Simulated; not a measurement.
This guess for Bi₂Pb₃ is about to be relaxed.

Space group P6_3/mmc (No. 194). a = 6.441 Å, b = 6.441 Å, c = 10.141 Å, α = 90.00°, β = 90.00°, γ = 120.00°
| atom | site | symmetry | x | y | z |
| --- | --- | --- | --- | --- | --- |
| Bi | 4f | 3m. | 0.3333 | 0.6667 | 0.9765 |
| Pb | 2d | -6m2 | 0.3333 | 0.6667 | 0.7500 |
| Pb | 2b | -6m2 | 0.0000 | 0.0000 | 0.2500 |
| Pb | 2a | -3m. | 0.0000 | 0.0000 | 0.0000 |

Computed with an electronic-structure code, DFT PBE, scalar-relativistic, plane waves, PAW. Cutoff 420 eV, Gaussian smearing, Γ-centred meshes. Cell and atoms relax first on a coarse mesh, the cell is then made exact in the group found at 0.06 to 0.08 Å, and last on a converged mesh; the steps can't lower the symmetry of their start. No spin polarisation.

A guess keeps its type if space group and coordination stay and the shape of the cell changes little (axis ratios within about 15 %, angles within 6°); the volume may change.

Question: Does this structure survive the relaxation?

Answer: It doesn't keep its type. The symmetry stays P6_3/mmc (No. 194). The volume per atom shrinks by 4.7 %, from 36.4 to 34.7 Å³. The shortest distance goes from 2.30 Å (Bi–Pb) to 3.20 Å (Pb–Pb). The ratio c/a of the conventional cell changes by a factor of 1.45. Counting neighbours within 15 % of an atom's shortest distance, the start has Bi 1, Pb 2 and the end Bi 10, Pb 8/9/11. In detail, at the end Bi is surrounded by 1 Bi at 3.24 Å and 9 Pb at 3.60–3.62 Å; around Pb on a site of symmetry -6m2 lie 3 Pb at 3.23 Å and 6 Bi at 3.62 Å; around Pb on a second site of symmetry -6m2 lie 5 Pb at 3.20–3.23 Å and 6 Bi at 3.62 Å; 1 more site not described.

```
Bi Pb
1.0
     5.59966    0.00000    0.00000
    -2.79983    4.84944    0.00000
     0.00000    0.00000   12.78622
Bi Pb
4 6
Cartesian
  0.0000 3.2330 1.5777
  2.7998 1.6165 7.9708
  2.7998 1.6165 11.2085
  0.0000 3.2330 4.8154
  0.0000 3.2330 9.5897
  2.7998 1.6165 3.1966
  0.0000 0.0000 3.1966
  0.0000 0.0000 9.5897
  0.0000 0.0000 0.0000
  0.0000 0.0000 6.3931
```

Formation energies are uncorrected and refer to the elements' standard structures at the same level.

Question: At what energy does it end?

Answer: +0.15 eV/atom. The separate elements lie lower, so it is unstable against them.

The last run used a 6×6×4 mesh (in the run's order of axes) for its 10-atom cell and Gaussian smearing of 0.10 eV. These runs have no spin–orbit coupling, which can matter for Bi and Pb. Symmetry constrained the relaxation, so the result can be a saddle point. Another cell of the same search, in P-1, lies 86 meV/atom lower, so this cell isn't the stable form at this level.

In counts of neighbours, a slash parts the counts of unlike sites.

Cost: 3 of the runs behind this (PBE cell relaxation; inputs of 5 to 10 atoms) took 1.9 to 7.7 min of wall time each, on one thread of Intel Xeon Platinum 8375C (Ice Lake). Launch command: `dft run input.yaml --threads 1 --pin off --max-ram 2560MiB --backend cpu --events-out ev --progress --plain --runs-dir out`. The hosts were shared with other jobs. The program was a development build.
